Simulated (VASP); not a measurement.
# HgS (zincblende): one PBE single-point calculation in two programs

```xyz
2
Lattice="0.0000 2.9652 2.9652 2.9652 0.0000 2.9652 2.9652 2.9652 0.0000" Properties=species:S:1:pos:R:3 pbc="T T T"
Hg    0.0000    0.0000    0.0000
S     1.4826    1.4826    1.4826
```

The two codes use different PAW datasets and cutoffs. VASP's cell holds 18 valence electrons and the unnamed code's 26. The unnamed code's stress includes a Pulay correction; VASP's doesn't. The unnamed code solved a whole band path, VASP its corner points and band edges.

Cutoffs: 520 eV in VASP, 420 eV in the unnamed code. k meshes: 8×8×8 and 8×8×8.

```tsv
	VASP	unnamed code
gap between bands v and c	0.00 eV	0.00 eV
least direct gap	0.00 eV	0.00 eV
pressure	1.9 GPa	1.7 GPa
```

Band v is the last that the valence electrons fill when counted band by band, and c is the next. Levels in eV from the top of v, the unnamed code:

```json
{"point": "Γ", "v−1": "0.00", "v": "0.00", "c": "0.00", "c+1": "6.06"}
{"point": "X", "v−1": "-2.17", "v": "-2.17", "c": "3.18", "c+1": "3.51"}
{"point": "W", "v−1": "-2.60", "v": "-2.18", "c": "3.71", "c+1": "5.34"}
{"point": "K", "v−1": "-2.68", "v": "-1.75", "c": "3.28", "c+1": "4.74"}
{"point": "L", "v−1": "-0.90", "v": "-0.90", "c": "1.59", "c+1": "6.77"}
```

VASP:

```csv
point,v−1,v,c,c+1
Γ,0.00,0.00,0.00,6.08
X,-2.17,-2.17,3.17,3.51
W,-2.61,-2.19,3.71,5.35
K,-2.69,-1.76,3.28,4.75
L,-0.90,-0.90,1.59,6.79
```

Run time: the PBE single point behind this (2 atoms in its input) needed 9.2 s of wall time on one MPI rank of Intel Xeon 6975P-C. Command: `mpirun -np 1 vasp_std`. The host was shared, so the time is rough.
